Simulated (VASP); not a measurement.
The system is TiAs.

```xyz
4
Lattice="3.5941 0.0000 0.0000 0.0000 3.5941 0.0000 0.0000 0.0000 5.3500" Properties=species:S:1:pos:R:3 pbc="T T T"
Ti    0.0000    1.7971    3.7072
Ti    1.7971    0.0000    1.6428
As    0.0000    1.7971    1.1141
As    1.7971    0.0000    4.2359
```

The cell was built by a generator and needn't be a form met in nature.

| Property | Result |
| --- | --- |
| Program | VASP 6.6.1 |
| Task | relaxation of cell and atoms |
| Functional | PBEsol |
| Potentials or basis | VASP PAW PBE potentials, release 64 (Ti_sv, As) |
| Cutoff | 600 eV |
| k mesh | 5 × 5 × 4 |
| Occupations | fermi-dirac, width 0.05 eV |
| Spin | no spin polarisation |
| Hubbard terms | Ti d U = 2 eV |

At the start: pressure -1.9 GPa; volume 17.28 Å³/atom.

Problem. How do energy, volume and symmetry change on relaxing?

Solution. Over 16 steps the energy falls by 4.4 meV/atom and the volume is 17.08 Å³/atom (-1.1 %); space group P4/nmm (No. 129, to 0.05 Å).

Step by step:
```csv
step,energy change (eV),largest force (eV/Å),pressure (GPa),volume (Å³)
1,0.0000,0.1707,-1.85,69.11
2,-0.0030,0.1057,1.91,67.13
3,-0.0081,0.0670,0.22,68.00
4,-0.0095,0.0742,0.10,68.08
5,-0.0101,0.1231,-0.02,68.16
6,-0.0113,0.1167,-0.02,68.19
7,-0.0143,0.0821,-0.07,68.30
8,-0.0155,0.0308,-0.33,68.51
9,-0.0159,0.0417,-0.29,68.43
10,-0.0173,0.0252,0.11,68.22
11,-0.0173,0.0237,0.22,68.19
12,-0.0173,0.0243,0.22,68.20
13,-0.0175,0.0196,-0.04,68.35
14,-0.0175,0.0201,-0.05,68.34
15,-0.0175,0.0205,-0.04,68.33
16,-0.0175,0.0045,0.01,68.33
```

Final structure:
```xyz
4
Lattice="3.6058 0.0000 0.0000 0.0000 3.6058 0.0000 0.0000 0.0000 5.2554" Properties=species:S:1:pos:R:3 pbc="T T T"
Ti    0.0000    1.8029    3.6904
Ti    1.8029    0.0000    1.5651
As    0.0000    1.8029    1.1410
As    1.8029    0.0000    4.1144
```

Caveat: the PAW data sets were made with another functional, which shifts forces and pressure a little; U without spin polarisation on a metal has little footing; the U is typed as a test and isn't derived for this compound.

Time and hardware: the PBEsol+U cell relaxation behind this (4 atoms in its input) took 14 min on one MPI rank of Intel Xeon Platinum 8488C (Sapphire Rapids). Command: `mpirun -np 1 vasp_std > vasp.out`. The host was shared with other jobs, which can slow a run.
